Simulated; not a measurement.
What a trial cell of CaHI relaxes into

The calculation used DFT PBE, scalar-relativistic, plane waves, PAW. Cutoff 420 eV, Γ-centred k mesh, Gaussian smearing, no spin polarisation in the final step.

CaHI was placed on the sites of a reported TiNCl cell (Pmmn, No. 59), with Ca in place of Ti, H in place of N, I in place of Cl, at a guessed volume.

```xyz
6
Lattice="3.7558 0.0000 0.0000 0.0000 4.5385 0.0000 0.0000 0.0000 8.9952" Properties=species:S:1:pos:R:3 pbc="T T T"
Ca    0.0000    2.2693    0.8995
Ca    1.8779    0.0000    8.0957
H     1.8779    2.2693    8.5455
H     0.0000    0.0000    0.4498
I     1.8779    2.2693    2.9684
I     0.0000    0.0000    6.0268
```

Cell and atoms relax at zero pressure; the relaxation can't lower the symmetry of the start. After a coarse first stage the cell is made exact in the group found at 0.06 Å.

Energies over the elements count from the elements' standard structures at the same level (H₂ as a molecule), with no empirical corrections.

Problem. Describe the relaxed structure.

Solution. It keeps Pmmn (No. 59). Conventional cell: a = 4.216 Å, b = 4.310 Å, c = 10.576 Å. Ca has 2 H at 2.36 Å, 2 H at 2.54 Å and 2 I at 2.98 Å; around H lie 2 Ca at 2.36 Å and 2 Ca at 2.54 Å; around I lie 2 Ca at 2.98 Å and 1 H at 3.52 Å.

Space group Pmmn:1 (No. 59). a = 4.216 Å, b = 4.310 Å, c = 10.576 Å, α = 90.00°, β = 90.00°, γ = 90.00°
| atom | site | symmetry | x | y | z |
| --- | --- | --- | --- | --- | --- |
| Ca | 2b | mm2 | 0.0000 | 0.5000 | 0.1118 |
| H | 2a | mm2 | 0.5000 | 0.5000 | 0.9785 |
| I | 2a | mm2 | 0.5000 | 0.5000 | 0.3109 |

Problem. What are its volume, energy, density and gap?

Solution. The volume per atom is 32.0 Å³. The density is 2.9 g/cm³ and the energy over the elements is -0.956 eV/atom. The gap on the 6×6×4 mesh is 2.27 eV.

The final run used a 6×6×4 mesh on its 6-atom cell and 0.02 eV smearing. No dispersion correction is applied, so the spacing between layers, chains or molecules is poorly fixed, and with it the volume and density. Spin–orbit coupling is left out. Symmetry constrained the relaxation, so the result can be a saddle point. The steps took of the order of 2.1 core-minutes in all.